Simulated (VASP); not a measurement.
# Si2Ni in VASP: relaxation of the atoms with PBE

Aim: the relaxation of the atoms of Si2Ni with PBE.

Program: VASP 6.6.1. These are calculated values, not measurements. Logs are shortened: lines on timing, memory, paths and dates and some standing lists are left out, and cuts for length are marked.

### Step 1. The slab as given

The cell holds a slab with vacuum, 6 atoms: a = 3.867 Å, b = 3.867 Å, c = 29.975 Å, α = 90.00°, β = 90.00°, γ = 120.00°.

The cell was built by a generator and needn't be a form met in nature.

### Step 2. Relaxation of the atoms, PBE

INCAR reads:

```
SYSTEM = Si2Ni
ALGO = Normal
DIPOL = 0.5 0.5 0.500
EDIFF = 1E-6
EDIFFG = -0.02
ENCUT = 520
GGA = PE
IBRION = 2
IDIPOL = 3
ISIF = 2
ISMEAR = 1
KPAR = 2
LASPH = .TRUE.
LCHARG = .FALSE.
LDIPOL = .TRUE.
LREAL = .FALSE.
LWAVE = .FALSE.
NELM = 120
NSW = 90
PREC = Accurate
SIGMA = 0.1
```

KPOINTS reads:

```
k-points
0
G
  10 10 1
  0 0 0
```

POSCAR reads:

```
Si2Ni
1.0
    3.8668983000      0.0000000000      0.0000000000
   -1.9334491000      3.3488322000      0.0000000000
    0.0000000000      0.0000000000     29.9752887400
Si Ni
4 2
Direct
    0.0000000000      1.0000000000      0.4222011400
    0.3333340000      0.6666660000      0.4740692900
    0.6666670000      0.3333330000      0.5259340800
    0.0000000000      1.0000000000      0.5777988600
    0.6666670000      0.3333330000      0.4481335300
    0.3333340000      0.6666660000      0.5518631000
```

Potentials or basis: VASP PAW PBE potentials, release 64 (Si, Ni).

Command:

```sh
$ cat potpaw_PBE.64/Si/POTCAR potpaw_PBE.64/Ni/POTCAR > POTCAR
$ mpirun -np 2 vasp_std > vasp.out
```

OUTCAR:

```text
SYSTEM = Si2Ni
   EDIFF = 1E-6
   EDIFFG = -0.02
   ENCUT = 520
   GGA = PE
   IBRION = 2
   ISIF = 2
   ISMEAR = 1
   LASPH = .TRUE.
   LREAL = .FALSE.
   NELM = 120
   NSW = 90
   PREC = Accurate

 ion  position               nearest neighbor table
   1  0.000  0.000  0.422-   5 2.36   5 2.36   5 2.36   2 2.72   2 2.72   2 2.72
   2  0.333  0.667  0.474-   6 2.33   5 2.36   5 2.36   5 2.36   3 2.72   3 2.72   3 2.72   1 2.72
                             1 2.72   1 2.72
   3  0.667  0.333  0.526-   5 2.33   6 2.36   6 2.36   6 2.36   4 2.72   2 2.72   4 2.72   4 2.72
                             2 2.72   2 2.72
   4  0.000  0.000  0.578-   6 2.36   6 2.36   6 2.36   3 2.72   3 2.72   3 2.72
   5  0.667  0.333  0.448-   3 2.33   1 2.36   1 2.36   1 2.36   2 2.36   2 2.36   2 2.36
   6  0.333  0.667  0.552-   2 2.33   3 2.36   3 2.36   3 2.36   4 2.36   4 2.36   4 2.36

  LATTYP: Found a hexagonal cell.
 ALAT       =     3.8668983000
 C/A-ratio  =     7.7517654757

  Lattice vectors:

 A1 = (   3.8668983000,   0.0000000000,   0.0000000000)
 A2 = (  -1.9334491000,   3.3488322000,   0.0000000000)
 A3 = (   0.0000000000,   0.0000000000,  29.9752887400)

Analysis of symmetry for initial positions (statically):
=====================================================================
 Subroutine PRICEL returns:
 Original cell was already a primitive cell.

 Routine SETGRP: Setting up the symmetry group for a
 hexagonal supercell.

 Subroutine GETGRP returns: Found 12 space group operations
 (whereof 12 operations were pure point group operations)
 out of a pool of 24 trial point group operations.

The static configuration has the point symmetry D_3d.

Analysis of symmetry for dynamics (positions and initial velocities):
=====================================================================
 Subroutine PRICEL returns:
 Original cell was already a primitive cell.

 Routine SETGRP: Setting up the symmetry group for a
 hexagonal supercell.

 Subroutine GETGRP returns: Found 12 space group operations
 (whereof 12 operations were pure point group operations)
 out of a pool of 24 trial point group operations.

The dynamic configuration has the point symmetry D_3d.

 Subroutine INISYM returns: Found 12 space group operations
 (whereof 12 operations are pure point group operations),
 and found     1 'primitive' translations

----------------------------------------------------------------------------------------

                                     Primitive cell

  volume of cell :     388.1678

  direct lattice vectors                    reciprocal lattice vectors
     3.866898300  0.000000000  0.000000000     0.258605198  0.149305775  0.000000000
    -1.933449100  3.348832200  0.000000000     0.000000000  0.298611558  0.000000000
     0.000000000  0.000000000 29.975288740     0.000000000  0.000000000  0.033360813

  length of vectors
     3.866898300  3.866898308 29.975288740     0.298611558  0.298611558  0.033360813

  position of ions in fractional coordinates (direct lattice)
     0.000000000  0.000000000  0.422201140
     0.333334000  0.666666000  0.474069290
     0.666667000  0.333333000  0.525934080
     0.000000000  0.000000000  0.577798860
     0.666667000  0.333333000  0.448133530
     0.333334000  0.666666000  0.551863100

  ion indices of the primitive-cell ions
   primitive index   ion index
                 1           1
                 2           2
                 3           3
                 4           4
                 5           5
                 6           6

----------------------------------------------------------------------------------------

 KPOINTS: k-points

Automatic generation of k-mesh.
 Grid dimensions read from file:
 generate k-points for:   10   10    1

 Generating k-lattice:

  Cartesian coordinates                     Fractional coordinates (reciprocal lattice)
     0.025860520  0.014930578  0.000000000     0.100000000  0.000000000  0.000000000
     0.000000000  0.029861156  0.000000000     0.000000000  0.100000000  0.000000000
     0.000000000  0.000000000  0.033360813     0.000000000  0.000000000  1.000000000

  Length of vectors
     0.029861156  0.029861156  0.033360813

  Shift w.r.t. Gamma in fractional coordinates (k-lattice)
     0.000000000  0.000000000  0.000000000

 Subroutine IBZKPT returns following result:
 ===========================================

 Found     14 irreducible k-points:

 Following reciprocal coordinates:
            Coordinates               Weight
  0.000000  0.000000  0.000000      1.000000
  0.100000  0.000000  0.000000      6.000000
  0.200000  0.000000  0.000000      6.000000
  0.300000 -0.000000  0.000000      6.000000
  0.400000  0.000000  0.000000      6.000000
  0.500000 -0.000000  0.000000      3.000000
  0.100000  0.100000  0.000000      6.000000
  0.200000  0.100000  0.000000     12.000000
  0.300000  0.100000  0.000000     12.000000
  0.400000  0.100000  0.000000     12.000000
  0.200000  0.200000  0.000000      6.000000
  0.300000  0.200000  0.000000     12.000000
  0.400000  0.200000  0.000000      6.000000
  0.300000  0.300000  0.000000      6.000000
   k-points           NKPTS =     14   k-points in BZ     NKDIM =     14   number of bands    NBANDS=     22
   number of dos      NEDOS =    301   number of ions     NIONS =      6
   total plane-waves  NPLWV = 201600
   dimension x,y,z NGX =    30 NGY =   30 NGZ =  224
   dimension x,y,z NGXF=    60 NGYF=   60 NGZF=  448
   ions per type =               4   2
   NGX,Y,Z   is equivalent  to a cutoff of  12.90, 12.90, 12.42 a.u.
   NGXF,Y,Z  is equivalent  to a cutoff of  25.80, 25.80, 24.85 a.u.
 SYSTEM =  Si2Ni
   PREC   = accura    normal or accurate (medium, high low for compatibility)
   ISTART =      0    job   : 0-new  1-cont  2-samecut
   ICHARG =      2    charge: 1-file 2-atom 10-const
   ISPIN  =      1    spin polarized calculation?
   LNONCOLLINEAR =      F non collinear calculations
   LSORBIT =      F    spin-orbit coupling
   LASPH  =      T    aspherical Exc in radial PAW
   ENCUT  =  520.0 eV  38.22 Ry    6.18 a.u.   7.19  7.19 55.73*2*pi/ulx,y,z
   NELM   =    120;   NELMIN=  2; NELMDL= -5     # of ELM steps
   EDIFF  = 0.1E-05   stopping-criterion for ELM
   LREAL  =      F    real-space projection
   EDIFFG = -.2E-01   stopping-criterion for IOM
   NSW    =     90    number of steps for IOM
   IBRION =      2    ionic relax: 0-MD 1-quasi-New 2-CG
   NFREE  =      1    steps in history (QN), initial steepest desc. (CG)
   ISIF   =      2    stress and relaxation
   ISYM   =      2    0-nonsym 1-usesym 2-fastsym
   POTIM  = 0.5000    time-step for ionic-motion
   TEBEG  =    0.0;   TEEND  =   0.0 temperature during run
   PSTRESS=    0.0 pullay stress
   NELECT =      36.0000    total number of electrons
   NUPDOWN=      -1.0000    fix difference up-down
   EMIN   =  10.00;   EMAX   =-10.00  energy-range for DOS
   EFERMI =   0.00;   METHOD = LEGACY
   ISMEAR =     1;   SIGMA  =   0.10  broadening in eV -4-tet -1-fermi 0-gaus
   EFERMI_NEDOS =   21; number of points for ismear=-14 and -15
   IALGO  =     38    algorithm
   IMIX   =      4    mixing-type and parameters
     AMIX     =   0.40;   BMIX     =  1.00
     AMIX_MAG =   1.60;   BMIX_MAG =  1.00
  volume/ion in A,a.u.               =      64.69       436.58
  Fermi-wavevector in a.u.,A,eV,Ry     =   0.741030  1.400344  7.471307  0.549126
  Thomas-Fermi vector in A             =   1.835574
   LORBIT       =      0    0 simple, 1 ext, 2 COOP (PROOUT), +10 PAW based schemes
   GGA     = PE    functional components
   LHFCALC =     F    Hartree Fock is set to
   AEXX    =    0.0000 exact exchange contribution
   IVDW    =     0    specifies the selected vdW correction
   LEPSILON=     F    determine dielectric tensor
   LRPA    =     F    only Hartree local field effects (RPA)
 conjugate gradient relaxation of ions
 non-spin polarized calculation
 Methfessel and Paxton  Order N= 1 SIGMA  =   0.10
  energy-cutoff  :      520.00
  volume of cell :      388.17
 maximum number of plane-waves:     10502
 NGX is ok and might be reduce to    30
   NGX = 15   NGY = 15   NGZ =111

 dipolmoment           0.000000      0.000000      0.000004 electrons x Angstroem

--------------------------------------- Ionic step        1  -------------------------------------------

 number of electron      35.9999995 magnetization

 Free energy of the ion-electron system (eV)
  ---------------------------------------------------
  ext. energy  EPLUGINS =         0.00000000
  ---------------------------------------------------
  free energy    TOTEN  =       -32.95472911 eV

  energy without entropy =      -32.95064581  energy(sigma->0) =      -32.95336801

------------------------ aborting loop because EDIFF is reached ----------------------------------------

  FORCE on cell =-STRESS in cart. coord.  units (eV):
  Direction    XX          YY          ZZ          XY          YZ          ZX
  --------------------------------------------------------------------------------------
  -------------------------------------------------------------------------------------
  Total       -3.8414537     -3.8414538     -1.6557912     -0.0000001      0.0000000      0.0000000
  in kB      -15.8557459    -15.8557463     -6.8343410     -0.0000002      0.0000000      0.0000000
  external PRESSURE =     -12.8486111 kB  Pullay stress =       0.0000000 kB
[... 305 lines left out ...]
  energy  without entropy=      -33.0467287949  energy(sigma->0) =      -33.05030820

--------------------------------------- Ionic step        9  -------------------------------------------

 number of electron      36.0000000 magnetization

 dipolmoment           0.000000      0.000000     -0.000034 electrons x Angstroem

 Free energy of the ion-electron system (eV)
  ---------------------------------------------------
  ext. energy  EPLUGINS =         0.00000000
  ---------------------------------------------------
  free energy    TOTEN  =       -33.05283332 eV

  energy without entropy =      -33.04803185  energy(sigma->0) =      -33.05123283

 E-fermi :  -1.5433     XC(G=0):  -2.9796

 val. band max:       -1.5597981364   @ k =   0.2000   0.0000   0.0000
 cond. band min:      -1.5106873428   @ k =   0.4000   0.1000   0.0000
 fundamental gap:      0.0491107936
 Fermi energy:        -1.5433479300

 k-point     1 :       0.0000    0.0000    0.0000
  band No.  band energies     occupation
      1     -14.4075      2.00000
      2     -12.5998      2.00000
      3      -8.8440      2.00000
      4      -6.2494      2.00000
      5      -6.2494      2.00000
      6      -6.0718      2.00000
[... 339 lines left out ...]
     21       1.2526      0.00000
     22       1.8801      0.00000

------------------------ aborting loop because EDIFF is reached ----------------------------------------

 vacuum level on the upper side and lower side of the slab       (xc-potential included)        -0.164        -0.164

  FORCE on cell =-STRESS in cart. coord.  units (eV):
  Direction    XX          YY          ZZ          XY          YZ          ZX
  --------------------------------------------------------------------------------------
  -------------------------------------------------------------------------------------
  Total       -1.9677260     -1.9677260     -0.0111772     -0.0000000      0.0000000     -0.0000000
  in kB       -8.1218635     -8.1218637     -0.0461342     -0.0000001      0.0000000     -0.0000000
  external PRESSURE =      -5.4299538 kB  Pullay stress =       0.0000000 kB

 VOLUME and BASIS-vectors are now :
 -----------------------------------------------------------------------------
  energy-cutoff  :      520.00
  volume of cell :      388.17
      direct lattice vectors                 reciprocal lattice vectors
     3.866898300  0.000000000  0.000000000     0.258605198  0.149305775  0.000000000
    -1.933449100  3.348832200  0.000000000     0.000000000  0.298611558  0.000000000
     0.000000000  0.000000000 29.975288740     0.000000000  0.000000000  0.033360813
[... 12 lines left out ...]
  FREE ENERGIE OF THE ION-ELECTRON SYSTEM (eV)
  ---------------------------------------------------
  free  energy   TOTEN  =       -33.0528333249 eV

  energy  without entropy=      -33.0480318486  energy(sigma->0) =      -33.05123283

 reached required accuracy - stopping structural energy minimisation

 vacuum level on the upper side and lower side of the slab         2.843         2.843
```

It took 5.7 min on 2 MPI ranks of Intel Xeon 6975P-C (Granite Rapids), shared host; peak memory 0.56 GiB.

Results:

```yaml
Free_energy: -33.0528 eV
Energy_gained_by_relaxing: 16.4 meV/atom
Ionic_steps: 9
Largest_force_after_relaxing: 0.017 eV/Å
Band_gap_on_the_k_mesh: none (metal or under the smearing width)
```

Forces in eV/Å, atoms in the order of the input:
```
Si   0.000  0.000  0.015
Si   0.000  0.000 -0.017
Si   0.000  0.000  0.017
Si   0.000  0.000 -0.015
Ni   0.000  0.000 -0.014
Ni   0.000  0.000  0.014
```

Step by step:
| step | energy change (eV) | largest force (eV/Å) | pressure (GPa) |
| --- | --- | --- | --- |
| 1 | 0.0000 | 0.5452 | -1.28 |
| 2 | -0.0443 | 0.4040 | -1.16 |
| 3 | -0.0775 | 0.2444 | -0.97 |
| 4 | -0.0785 | 0.2733 | -0.91 |
| 5 | -0.0895 | 0.1423 | -0.78 |
| 6 | -0.0955 | 0.0719 | -0.60 |
| 7 | -0.0955 | 0.0704 | -0.59 |
| 8 | -0.0974 | 0.0437 | -0.57 |
| 9 | -0.0981 | 0.0165 | -0.54 |

Final structure:
```cif
data_structure
_symmetry_space_group_name_H-M 'P 1'
_symmetry_Int_Tables_number 1
_cell_length_a 3.8669
_cell_length_b 3.8669
_cell_length_c 29.9753
_cell_angle_alpha 90.000
_cell_angle_beta 90.000
_cell_angle_gamma 120.000
_cell_volume 388.17
loop_
_atom_site_label
_atom_site_type_symbol
_atom_site_fract_x
_atom_site_fract_y
_atom_site_fract_z
_atom_site_occupancy
Si1 Si 0.00000 0.00000 0.42653 1
Si2 Si 0.33333 0.66667 0.47224 1
Si3 Si 0.66667 0.33333 0.52777 1
Si4 Si 0.00000 0.00000 0.57347 1
Ni1 Ni 0.66667 0.33333 0.44925 1
Ni2 Ni 0.33333 0.66667 0.55074 1
```

Spin polarisation is off, so any magnetic state and its effect on volume and gap are missing.
